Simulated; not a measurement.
Computed with DFT PBE, scalar-relativistic, plane waves, PAW. Several structures of TeF3 were relaxed, and the powder pattern of one of them was computed from 10° to 70° in 2θ (λ = 1.5406 Å; lines under 1 % are left out).

Cu Kα1 powder pattern (kinematic, no thermal factors).
```tsv
2θ (°)	relative intensity
27.49	100
39.27	37
44.13	7
48.60	78
56.75	14
64.19	19
```

**Question.** Which structure gives it?
1. Space group Pm-3m (No. 221), cubic, a = 4.480 Å. Te is surrounded by 6 F at 2.24 Å; F is surrounded by 2 Te at 2.24 Å.
2. Space group P4/mmm (No. 123), tetragonal, a = 3.619 Å, c = 7.187 Å. Te has 2 F at 1.97 Å and 4 F at 2.56 Å; F on a site of symmetry 4mm is surrounded by 1 Te at 1.97 Å; F on a site of symmetry 4/mmm has 4 Te at 2.56 Å.
3. Space group Pm-3n (No. 223), cubic, a = 4.585 Å. Te has 12 F at 2.56 Å; F has 2 F at 2.29 Å, 4 Te at 2.56 Å and 8 F at 2.81 Å.

**Answer.** 3. Its strongest line, at 2θ = 27.49°, has d = λ/(2 sin θ) = 3.242 Å and is the (1 1 0) reflection of the conventional Pm-3n cell with a = 4.585 Å. The others have their strongest lines at 19.8° (1); 12.3° (2).

The cells needn't be stable.
